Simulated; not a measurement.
All numbers below come from an electronic-structure code, DFT PBE, scalar-relativistic, plane waves, PAW, and for the lanthanide a 4f-in-core norm-conserving potential. Settings: cutoff 690 eV, Γ-centred meshes spaced at most about 0.3 Å⁻¹, and about 0.25 Å⁻¹ or finer for metals (2π included), Gaussian smearing. No spin polarisation.

Each guess is relaxed in cell and atoms at zero pressure, on a coarse mesh first where it starts far from rest and then on a converged one. The steps can't lower the symmetry of the start, but it can rise. Energies are static (0 K, no zero-point motion).

Two unrelaxed guesses for HoAlTe3:

A.

```xyz
5
Lattice="5.6252 0.0000 0.0000 0.0000 5.6252 0.0000 0.0000 0.0000 5.6252" Properties=species:S:1:pos:R:3 pbc="T T T"
Ho    2.8126    2.8126    2.8126
Al    0.0000    0.0000    0.0000
Te    2.8126    0.0000    0.0000
Te    0.0000    2.8126    0.0000
Te    0.0000    0.0000    2.8126
```

B.

```xyz
5
Lattice="3.3378 1.9271 4.4570 -3.3378 1.9271 4.4570 0.0000 -3.8541 4.4570" Properties=species:S:1:pos:R:3 pbc="T T T"
Ho    0.0000    0.0000    0.0000
Al    0.0000    0.0000    6.6855
Te    0.0000   -1.9271    2.2285
Te    1.6689    0.9635    2.2285
Te   -1.6689    0.9635    2.2285
```

Problem. Where do they end, and which end is lower?

Solution. A ends lower, by 31 meV/atom. A: Pm-3m at 35.6 Å³/atom → Pm-3m (cubic perovskite type) at 30.0 Å³/atom; B: R-3m at 34.4 Å³/atom → R-3m at 38.0 Å³/atom. Counting Te atoms around Al and Ho (those within 1.25 times the shortest such distance or 1.15 times the sum of covalent radii, 1.27 where that leaves under three; the shortest distance is added where it exceeds 1.18 times the sum of covalent radii), the end of A has Ho 12, Al 6 and the end of B has Ho 6, Al 6 from 3.6 Å. End of A. Conventional cell: a = 5.315 Å. Ho is surrounded by 12 Te at 3.76 Å; Al has 6 Te at 2.66 Å; Te is surrounded by 2 Al at 2.66 Å, 4 Ho at 3.76 Å and 8 Te at 3.76 Å. End of B. Conventional cell: a = 7.183 Å, c = 12.743 Å. Around Ho lie 6 Te at 2.97 Å; Al has 6 Te at 3.59 Å; around Te lie 2 Ho at 2.97 Å, 4 Te at 3.59 Å and 2 Al at 3.59 Å.

Ends held by symmetry can be saddle points. Neither end is the lowest form computed: that has space group Amm2 (No. 38) and lies 197 meV/atom below the better end. Spin–orbit coupling, which can matter for Te, is left out. Some structure types and database cells were kept out of the candidates from the start, so a known form may be missing.

The lanthanide is trivalent by construction, without f bands, f moments or other valences.
